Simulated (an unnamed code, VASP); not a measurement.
# AlAs: VASP beside the unnamed code, part 2 of 3

Wanted: the spread between two codes on one cell, functional and k mesh. Of the first pair: The structure shown is the start of the unnamed-code relaxation below; VASP solves that cell, so the two are compared at the walk's first step.

VASP 6.6.1 and the unnamed code.

So far: Set-up; the unnamed code: relaxation, PBEsol.

## 3. VASP: single point, PBEsol, start cell, pair 1

Level of this step: PBEsol; plane waves and PAW (As, Al) (VASP).

The same cell, functional, mesh and smearing now go to VASP, with its own data sets.

Lines of VASP's logs that name or quote its potential files are left out.

Input file INCAR:

```
SYSTEM = AlAs
PREC = Accurate
ENCUT = 400
EDIFF = 1E-06
NELM = 120
ISMEAR = -1
SIGMA = 0.02
LREAL = .FALSE.
ALGO = Normal
GGA = PS
NBANDS = 66
LORBIT = 11
LWAVE = .FALSE.
LCHARG = .FALSE.
ISIF = 2
LASPH = .TRUE.
GGA_COMPAT = .FALSE.
EFERMI = MIDGAP
KPAR = 4
```

Input file POSCAR:

```
AlAs
1.0
    4.0029314883      0.0000000000      0.0000000000
    0.0000000000      5.6610000000      0.0000000000
    0.0000000000      0.0000000000     34.3146574415
As Al
11 11
Direct
    0.5000000639      0.2500000000      0.7960055276
    0.0000000639      0.7500000000      0.7333073788
    0.5000000639      0.2500000000      0.6749805252
    0.0000000639      0.7500000000      0.6166536862
    0.5000000639      0.2500000000      0.5583268326
    0.0000000639      0.7500000000      0.4999999936
    0.5000000639      0.2500000000      0.4416731546
    0.0000000639      0.7500000000      0.3833463011
    0.5000000639      0.2500000000      0.3250194621
    0.0000000639      0.7500000000      0.2666926085
    0.5000000639      0.2500000000      0.2039944596
    0.0000000639      0.0000000000      0.7843487014
    0.5000000639      0.5000000000      0.7333073788
    0.0000000639      0.0000000000      0.6749805252
    0.5000000639      0.5000000000      0.6166536862
    0.0000000639      0.0000000000      0.5583268326
    0.5000000639      0.5000000000      0.4999999936
    0.0000000639      0.0000000000      0.4416731546
    0.5000000639      0.5000000000      0.3833463011
    0.0000000639      0.0000000000      0.3250194621
    0.5000000639      0.5000000000      0.2666926085
    0.0000000639      0.0000000000      0.2156512859
```

Input file KPOINTS:

```
Automatic mesh
0
Gamma
6 4 1
0 0 0
```

PAW data sets: As and Al (PBE family, release 64).

Run with:

```
$ mpirun -np 4 vasp_std
```

Numbers of over 12 decimals in the logs are rounded to 6 here.

What it wrote:

```text
[banner, memory and clock lines left out]
running    4 mpi-ranks, on    1 nodes
 distrk:  each k-point on    1 cores,    4 groups
 distr:  one band on    1 cores,    1 groups

 POSCAR found type information on POSCAR AsAl
 POSCAR found :  2 types and      22 ions
|                                                                             |
|               ----> ADVICE to this user running VASP <----                  |
|                                                                             |
|     You have a (more or less) 'large supercell' and for larger cells it     |
|     might be more efficient to use real-space projection operators.         |
|     Therefore, try LREAL= Auto in the INCAR file.                           |
|     Mind: For very accurate calculation, you might also keep the            |
|     reciprocal projection scheme (i.e. LREAL=.FALSE.).                      |
|                                                                             |

|                                                                             |
|               ----> ADVICE to this user running VASP <----                  |
|                                                                             |
|     You enforced a specific xc type in the INCAR file but a different       |
|     [... a line on the potential file left out ...]
|     I HOPE YOU KNOW WHAT YOU ARE DOING!                                     |
|                                                                             |

 LDA part: xc-table for (Slater+PW92), standard interpolation
 POSCAR, INCAR and KPOINTS ok, starting setup
 FFT: planning ... GRIDC
 FFT: planning ... GRID_SOFT
 FFT: planning ... GRID
 WAVECAR not read
 entering main loop
       N       E                     dE             d eps       ncg     rms          rms(c)
DAV:   1     0.326519028922E+03    0.32652E+03   -0.26055E+04  1584   0.833E+02
DAV:   2    -0.679328838654E+02   -0.39445E+03   -0.37505E+03  2070   0.157E+02
DAV:   3    -0.109183655706E+03   -0.41251E+02   -0.40718E+02  1928   0.513E+01
DAV:   4    -0.111017044334E+03   -0.18334E+01   -0.18286E+01  2128   0.120E+01
DAV:   5    -0.111087809366E+03   -0.70765E-01   -0.70736E-01  2168   0.231E+00    0.112E+01
DAV:   6    -0.108022821276E+03    0.30650E+01   -0.41277E+00  1848   0.422E+00    0.623E+00
DAV:   7    -0.107348513109E+03    0.67431E+00   -0.22996E+00  1928   0.319E+00    0.195E+00
DAV:   8    -0.107323287937E+03    0.25225E-01   -0.14637E-01  1912   0.106E+00    0.388E-01
DAV:   9    -0.107326921827E+03   -0.36339E-02   -0.17795E-02  1960   0.371E-01    0.213E-01
DAV:  10    -0.107328568190E+03   -0.16464E-02   -0.19140E-03  1976   0.115E-01    0.135E-01
DAV:  11    -0.107330109351E+03   -0.15412E-02   -0.11847E-03  1840   0.790E-02    0.380E-02
DAV:  12    -0.107330435758E+03   -0.32641E-03   -0.15039E-04  1984   0.298E-02    0.249E-02
DAV:  13    -0.107330642221E+03   -0.20646E-03   -0.24635E-04  1792   0.329E-02    0.115E-02
DAV:  14    -0.107330729772E+03   -0.87550E-04   -0.38634E-05  1856   0.144E-02    0.102E-02
DAV:  15    -0.107330828177E+03   -0.98406E-04   -0.19830E-05  1824   0.948E-03    0.507E-03
DAV:  16    -0.107330863905E+03   -0.35727E-04   -0.70077E-06  1776   0.539E-03    0.328E-03
DAV:  17    -0.107330903633E+03   -0.39728E-04   -0.34692E-06  1608   0.337E-03    0.223E-03
DAV:  18    -0.107330945491E+03   -0.41858E-04   -0.30763E-06  1560   0.308E-03    0.130E-03
DAV:  19    -0.107330992104E+03   -0.46613E-04   -0.18571E-06  1440   0.231E-03    0.970E-04
DAV:  20    -0.107331002188E+03   -0.10085E-04   -0.25946E-07  1352   0.100E-03    0.411E-04
DAV:  21    -0.107331010872E+03   -0.86832E-05   -0.30556E-07  1312   0.825E-04    0.303E-04
DAV:  22    -0.107331012351E+03   -0.14793E-05   -0.36211E-08  1240   0.333E-04    0.140E-04
DAV:  23    -0.107331012700E+03   -0.34913E-06   -0.11665E-08  1144   0.234E-04
   1 F= -.10733101E+03 E0= -.10733101E+03  d E =-.109948E-12
```

Parts of OUTCAR (step 3):

```text
ion  position               nearest neighbor table
   1  0.500  0.250  0.796-  12 2.48  12 2.48  13 2.58
   2  0.000  0.750  0.733-  12 2.25  13 2.45  13 2.45  14 2.45
   3  0.500  0.250  0.675-  15 2.45  14 2.45  14 2.45  13 2.45
   4  0.000  0.750  0.617-  14 2.45  15 2.45  15 2.45  16 2.45
   5  0.500  0.250  0.558-  17 2.45  16 2.45  16 2.45  15 2.45
   6  0.000  0.750  0.500-  16 2.45  18 2.45  17 2.45  17 2.45
   7  0.500  0.250  0.442-  17 2.45  18 2.45  18 2.45  19 2.45
   8  0.000  0.750  0.383-  20 2.45  19 2.45  19 2.45  18 2.45
   9  0.500  0.250  0.325-  19 2.45  20 2.45  20 2.45  21 2.45
  10  0.000  0.750  0.267-  22 2.25  21 2.45  21 2.45  20 2.45
  11  0.500  0.250  0.204-  22 2.48  22 2.48  21 2.58
  12  0.000  0.000  0.784-   2 2.25   1 2.48   1 2.48
  13  0.500  0.500  0.733-   2 2.45   2 2.45   3 2.45   1 2.58
  14  0.000  0.000  0.675-   4 2.45   3 2.45   3 2.45   2 2.45
  15  0.500  0.500  0.617-   3 2.45   4 2.45   4 2.45   5 2.45
  16  0.000  0.000  0.558-   6 2.45   5 2.45   5 2.45   4 2.45
  17  0.500  0.500  0.500-   5 2.45   7 2.45   6 2.45   6 2.45
  18  0.000  0.000  0.442-   6 2.45   7 2.45   7 2.45   8 2.45
  19  0.500  0.500  0.383-   9 2.45   8 2.45   8 2.45   7 2.45
  20  0.000  0.000  0.325-   8 2.45   9 2.45   9 2.45  10 2.45
  21  0.500  0.500  0.267-  10 2.45  10 2.45   9 2.45  11 2.58
  22  0.000  0.000  0.216-  10 2.25  11 2.48  11 2.48

  LATTYP: Found a simple orthorhombic cell.
 ALAT       =     4.0029314883
 B/A-ratio  =     1.4142135624
 C/A-ratio  =     8.5723819011

 Subroutine GETGRP returns: Found  4 space group operations
 (whereof  4 operations were pure point group operations)

The static configuration has the point symmetry C_2v.

 Found     12 irreducible k-points:

   k-points           NKPTS =     12   k-points in BZ     NKDIM =     12   number of bands    NBANDS=     66

   dimension x,y,z NGX =    28 NGY =   40 NGZ =  224
   dimension x,y,z NGXF=    56 NGYF=   80 NGZF=  448

   ENCUT  =  400.0 eV  29.40 Ry    5.42 a.u.   6.53  9.23 55.96*2*pi/ulx,y,z

   NELECT =      88.0000    total number of electrons

 k-points in reciprocal lattice and weights: Automatic mesh
   0.00000000  0.00000000  0.00000000       0.042
   0.16666667  0.00000000  0.00000000       0.083
   0.33333333  0.00000000  0.00000000       0.083
   0.50000000  0.00000000  0.00000000       0.042
   0.00000000  0.25000000  0.00000000       0.083
   0.16666667  0.25000000  0.00000000       0.167
   0.33333333  0.25000000  0.00000000       0.167
   0.50000000  0.25000000  0.00000000       0.083
   0.00000000  0.50000000  0.00000000       0.042
   0.16666667  0.50000000  0.00000000       0.083
   0.33333333  0.50000000  0.00000000       0.083
   0.50000000  0.50000000  0.00000000       0.042

 average (electrostatic) potential at core
       1 -52.1160       2 -52.8927       3 -52.7202       4 -52.8129       5 -52.7626
       6 -52.7943       7 -52.7626       8 -52.8129       9 -52.7202      10 -52.8927
      11 -52.1160      12 -79.3621      13 -79.2572      14 -79.3742      15 -79.2756
      16 -79.3190      17 -79.2923      18 -79.3190      19 -79.2756      20 -79.3742
      21 -79.2573      22 -79.3622

 E-fermi :   1.2204

 k-point     1 :       0.0000    0.0000    0.0000
  band No.  band energies     occupation
    ...
     40       0.4068      2.00000
     41       0.4251      2.00000
     42       0.4960      2.00000
     43       0.6609      2.00000
     44       0.6610      2.00000
     45       1.8142      0.00000
     46       2.1152      0.00000
     47       2.1155      0.00000
     48       2.3850      0.00000
     49       2.6389      0.00000
    ...

 k-point     2 :       0.1667    0.0000    0.0000
  band No.  band energies     occupation
    ...
     40      -0.2666      2.00000
     41      -0.1799      2.00000
     42       0.0041      2.00000
     43       0.3465      2.00000
     44       0.4315      2.00000
     45       2.2379      0.00000
     46       2.4163      0.00000
     47       2.8519      0.00000
     48       3.4931      0.00000
     49       3.5472      0.00000
    ...

 k-point     3 :       0.3333    0.0000    0.0000
  band No.  band energies     occupation
    ...
     40      -0.8403      2.00000
     41      -0.6707      2.00000
     42      -0.2650      2.00000
     43       0.3416      2.00000
     44       0.3982      2.00000
     45       2.1826      0.00000
     46       2.2053      0.00000
     47       2.3803      0.00000
     48       2.5846      0.00000
     49       2.7712      0.00000
    ...

  Total       -1.4328759      0.7559197      5.4844653      0.0000000      0.0000000      0.0000000
  in kB       -2.9523522      1.5575258     11.3004020      0.0000000      0.0000000      0.0000000
  external PRESSURE =       3.3018586 kB  Pullay stress =       0.0000000 kB

  energy-cutoff  :      400.00
  volume of cell :      777.59
      direct lattice vectors                 reciprocal lattice vectors
     4.002931488  0.000000000  0.000000000     0.249816916  0.000000000  0.000000000
     0.000000000  5.661000000  0.000000000     0.000000000  0.176647235  0.000000000
     0.000000000  0.000000000 34.314657442     0.000000000  0.000000000  0.029142066

 POSITION                                       TOTAL-FORCE (eV/Angst)
 -----------------------------------------------------------------------------------
      2.00147      1.41525     27.31466         0.000000     -0.301559      0.071263
      0.00000      4.24575     25.16319         0.000000     -1.527178     -1.086928
      2.00147      1.41525     23.16173        -0.000000      0.038009     -0.094144
      0.00000      4.24575     21.16026         0.000000     -0.041394      0.058009
      2.00147      1.41525     19.15879        -0.000000      0.013842     -0.024834
      0.00000      4.24575     17.15733        -0.000000     -0.018164      0.000000
      2.00147      1.41525     15.15586        -0.000000      0.013842      0.024834
      0.00000      4.24575     13.15440         0.000000     -0.041394     -0.058009
      2.00147      1.41525     11.15293        -0.000000      0.038009      0.094144
      0.00000      4.24575      9.15147         0.000000     -1.527178      1.086928
      2.00147      1.41525      7.00000         0.000000     -0.301559     -0.071263
      0.00000      0.00000     26.91466        -0.000000      2.488023      0.782072
      2.00147      2.83050     25.16319        -0.000000     -0.844681      0.540469
      0.00000      0.00000     23.16173        -0.000000      0.237385     -0.138763
      2.00147      2.83050     21.16026        -0.000000     -0.093039      0.007772
      0.00000      0.00000     19.15879        -0.000000      0.059949     -0.006412
      2.00147      2.83050     17.15733        -0.000000     -0.040549      0.000000
      0.00000      0.00000     15.15586        -0.000000      0.059949      0.006412
      2.00147      2.83050     13.15440        -0.000000     -0.093039     -0.007772
      0.00000      0.00000     11.15293        -0.000000      0.237385      0.138763
      2.00147      2.83050      9.15147        -0.000000     -0.844681     -0.540469
      0.00000      0.00000      7.40000        -0.000000      2.488023     -0.782072
 -----------------------------------------------------------------------------------
    total drift:                               -0.000552      0.000367      0.000713

  FREE ENERGIE OF THE ION-ELECTRON SYSTEM (eV)
  ---------------------------------------------------
  free  energy   TOTEN  =      -107.3310127000 eV

  energy  without entropy=     -107.3310127000  energy(sigma->0) =     -107.33101270

 total charge
# of ion       s       p       d       tot
------------------------------------------
    1        1.239   1.527   0.018   2.784
    2        1.203   1.722   0.029   2.954
    3        1.198   1.680   0.025   2.903
    4        1.197   1.681   0.025   2.903
    5        1.197   1.683   0.025   2.905
    6        1.197   1.682   0.024   2.904
    7        1.197   1.683   0.025   2.905
    8        1.197   1.681   0.025   2.903
    9        1.198   1.680   0.025   2.903
   10        1.203   1.722   0.029   2.954
   11        1.239   1.527   0.018   2.784
   12        0.442   0.337   0.000   0.779
   13        0.403   0.354   0.000   0.757
   14        0.403   0.367   0.000   0.770
   15        0.403   0.369   0.000   0.772
   16        0.403   0.368   0.000   0.771
   17        0.403   0.369   0.000   0.772
   18        0.403   0.368   0.000   0.771
   19        0.403   0.369   0.000   0.772
   20        0.403   0.367   0.000   0.770
   21        0.403   0.354   0.000   0.757
   22        0.442   0.337   0.000   0.779
--------------------------------------------------
tot         17.779  22.228   0.268  40.275

[... 3 further parts left out ...]
```

## 4. Comparison

Known differences besides the potentials themselves: the data sets hold 198 valence electrons in the unnamed code (on its PAW soft_1 files) and 88 in VASP; the cutoff is 420 eV in the unnamed code and 400 eV in VASP; the unnamed code makes its cores anew for this functional, VASP keeps those of its PBE data sets. Total energies have different zeros and are not compared.

Forces on 7 of the 22 atoms, those with the largest forces and the largest differences (eV/Å; atoms numbered as in POSCAR):

| atom | unnamed code x, y, z | VASP x, y, z |
| --- | --- | --- |
| As2 | 0.000, -1.505, -1.072 | 0.000, -1.527, -1.087 |
| As10 | 0.000, -1.505, 1.072 | 0.000, -1.527, 1.087 |
| As11 | 0.000, -0.320, -0.048 | 0.000, -0.302, -0.071 |
| Al12 | 0.000, 2.482, 0.751 | 0.000, 2.488, 0.782 |
| Al13 | 0.000, -0.842, 0.538 | 0.000, -0.845, 0.540 |
| Al21 | 0.000, -0.842, -0.538 | 0.000, -0.845, -0.540 |
| Al22 | 0.000, 2.482, -0.751 | 0.000, 2.488, -0.782 |

The forces differ by 8.9 meV/Å r.m.s., which is 1.5 % of the r.m.s. force of 0.591 eV/Å (both taken over all components). Where the cell holds vacuum, a pressure given here is an average over it and none of the material.

## 5. The unnamed code: relaxation, PBEsol

This run makes the geometry at which the two programs are then compared.

The structure compared here is the end of the unnamed-code relaxation.

This is the run of step 2 again, met here at its other cell.

## 6. VASP: single point, PBEsol, relaxed atoms in a fixed cell, pair 2

The same cell, functional, mesh and smearing now go to VASP, with its own data sets.

INCAR is that of step 3.

Input file POSCAR:

```
AlAs
1.0
    4.0029314883      0.0000000000      0.0000000000
    0.0000000000      5.6610000000      0.0000000000
    0.0000000000      0.0000000000     34.3146574415
As Al
11 11
Direct
    0.5000000000      0.2828580086      0.7990491363
    0.0000000000      0.7472848261      0.7332132242
    0.5000000000      0.2549017744      0.6759524828
    0.0000000000      0.7500000000      0.6166536920
    0.5000000000      0.2500000000      0.5583268460
    0.0000000000      0.7500000000      0.5000000000
    0.5000000000      0.2500000000      0.4416731540
    0.0000000000      0.7500000000      0.3833463080
    0.5000000000      0.2549017744      0.3240475172
    0.0000000000      0.7472848261      0.2667867758
    0.5000000000      0.2828580086      0.2009508637
    0.0000000000      0.0788940372      0.7778094763
    0.5000000000      0.4953069086      0.7364919978
    0.0000000000      0.0015064187      0.6747421137
    0.5000000000      0.5000000000      0.6166536920
    0.0000000000      0.0000000000      0.5583268460
    0.5000000000      0.5000000000      0.5000000000
    0.0000000000      0.0000000000      0.4416731540
    0.5000000000      0.5000000000      0.3833463080
    0.0000000000      0.0015064187      0.3252578863
    0.5000000000      0.4953069086      0.2635080022
    0.0000000000      0.0788940372      0.2221905237
```

KPOINTS is that of step 3.

Run with:

```
$ mpirun -np 4 vasp_std
```

What it wrote:

```text
[banner, memory and clock lines left out]
running    4 mpi-ranks, on    1 nodes
[...]
[... a notice as in an earlier step ...]

 [... a notice as in an earlier step ...]

 LDA part: xc-table for (Slater+PW92), standard interpolation
 POSCAR, INCAR and KPOINTS ok, starting setup
[...]
entering main loop
       N       E                     dE             d eps       ncg     rms          rms(c)
DAV:   1     0.326626747628E+03    0.32663E+03   -0.26062E+04  1584   0.833E+02
DAV:   2    -0.693671122153E+02   -0.39599E+03   -0.37790E+03  2080   0.157E+02
DAV:   3    -0.109965952410E+03   -0.40599E+02   -0.40092E+02  1952   0.509E+01
DAV:   4    -0.111740734595E+03   -0.17748E+01   -0.17705E+01  2088   0.118E+01
[...]
DAV:  22    -0.108388211420E+03   -0.13242E-05   -0.38738E-08  1328   0.486E-04    0.190E-04
DAV:  23    -0.108388212576E+03   -0.11552E-05   -0.41819E-08  1174   0.325E-04    0.114E-04
DAV:  24    -0.108388212664E+03   -0.88108E-07   -0.58731E-09  1130   0.150E-04
   1 F= -.10838821E+03 E0= -.10838821E+03  d E =-.506232E-10
```

Parts of OUTCAR (step 6):

```text
  Total       -0.2183250      0.5809867      1.2910892      0.0000000      0.0000000      0.0000000
  in kB       -0.4498452      1.1970873      2.6602096      0.0000000      0.0000000      0.0000000
  external PRESSURE =       1.1358172 kB  Pullay stress =       0.0000000 kB

 POSITION                                       TOTAL-FORCE (eV/Angst)
 -----------------------------------------------------------------------------------
      2.00147      1.60126     27.41910        -0.000000      0.013158      0.045412
      0.00000      4.23038     25.15996        -0.000000     -0.011342      0.006917
      2.00147      1.44300     23.19508        -0.000000     -0.003403     -0.003598
      0.00000      4.24575     21.16026         0.000000      0.022475     -0.042446
      2.00147      1.41525     19.15879         0.000000     -0.002256      0.006538
      0.00000      4.24575     17.15733         0.000000     -0.000616      0.000000
      2.00147      1.41525     15.15586         0.000000     -0.002256     -0.006538
      0.00000      4.24575     13.15440         0.000000      0.022475      0.042446
      2.00147      1.44300     11.11958        -0.000000     -0.003403      0.003598
      0.00000      4.23038      9.15470        -0.000000     -0.011342     -0.006917
      2.00147      1.60126      6.89556        -0.000000      0.013158     -0.045412
      0.00000      0.44662     26.69027         0.000000     -0.012964     -0.007001
      2.00147      2.80393     25.27247         0.000000      0.008803      0.002907
      0.00000      0.00853     23.15354         0.000000      0.004662     -0.007589
[...]
-----------------------------------------------------------------------------------
    total drift:                               -0.000000      0.000287      0.000001

  FREE ENERGIE OF THE ION-ELECTRON SYSTEM (eV)
  ---------------------------------------------------
  free  energy   TOTEN  =      -108.3882126638 eV

  energy  without entropy=     -108.3882126637  energy(sigma->0) =     -108.38821266

[... 2 parts as in an earlier step ...]

[... 1 further part left out ...]
[key lines of the parts left out:]
E-fermi :   0.9595
```

(Continued in part 3 of 3.)

[Lines on the potential files, build, host, timing and source positions are cut from VASP's logs without a mark.]

[Logs are printed without paths, hosts, clocks, repeated set-up lines and the standing remarks that a program may print on its own settings, such as how far it seeks lower states.]

[Hosts, paths, dates, database ids (printed as entryN), source tags and the programs' standing remarks are cut or masked in the printed files.]

[VASP runs that did not converge can be left out without a line of their own.]
